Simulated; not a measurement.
Set up this calculation, as the native input.

| Item | Value |
| --- | --- |
| Task | single point |
| Functional | PBE |
| Potentials or basis | all-electron LAPW, scalar-relativistic |
| Cutoff | 337 eV (chosen from the basis error) |
| Basis error allowed | 0.001 eV/atom |
| k mesh | 10 × 10 × 1 |
| Occupations | fermi-dirac, width 0.05 eV |
| Spin | no spin polarisation |

Mo2C, a sheet with vacuum:

```
Mo C
1.0
     2.99508    0.00000    0.00000
    -1.49754    2.59381    0.00000
     0.00000    0.00000   28.28305
Mo C
2 1
Cartesian
  0.0000 1.7292 7.3358
  1.4976 0.8646 9.6643
  0.0000 0.0000 8.4999
```

The cell was built by a generator and needn't be a form met in nature.

One way to write it, as run:

input.yaml

```yaml
crystal:
  lattice:
    - [2.99508, 0.0, 0.0]
    - [-1.49754, 2.59381, 0.0]
    - [0.0, 0.0, 28.28305]
  atoms:
    - { symbol: Mo, position: [0.33333, 0.66667, 0.25937] }
    - { symbol: Mo, position: [0.66667, 0.33333, 0.3417] }
    - { symbol: C, position: [0.0, 0.0, 0.30053] }
kpoints:
  mp_grid: { grid: [10, 10, 1] }
scf:
  occupations: { method: fermi_dirac, width: 0.05 }
hamiltonian:
  xc: pbe
  pseudopotentials: { kind: all_electron, lapw: { basis_error: 0.001 } }
output:
  forces: true
  stress: true
  eigenvalues: true
  populations: true
```

Potentials or basis: all-electron LAPW, scalar-relativistic.

The run is started by

```bash
$ dft run input.yaml --threads 4 --pin off --max-ram 14336MiB --backend cpu --events-out ev --progress --plain --runs-dir out
```

It gave:

```json
{
 "Largest force": "0.065 eV/Å",
 "Band gap on the k mesh": "none (metal or under the smearing width)",
 "Loewdin charges": "Mo +0.36; C -0.54 e",
 "Work function": "4.83 eV"
}
```

Caveat: the atomic charges don't sum to the cell's charge.

Wall time 17 s on 4 threads of Intel(R) Xeon(R) Processor @ 2.70GHz, with other jobs on the host, peak memory 0.88 GiB.
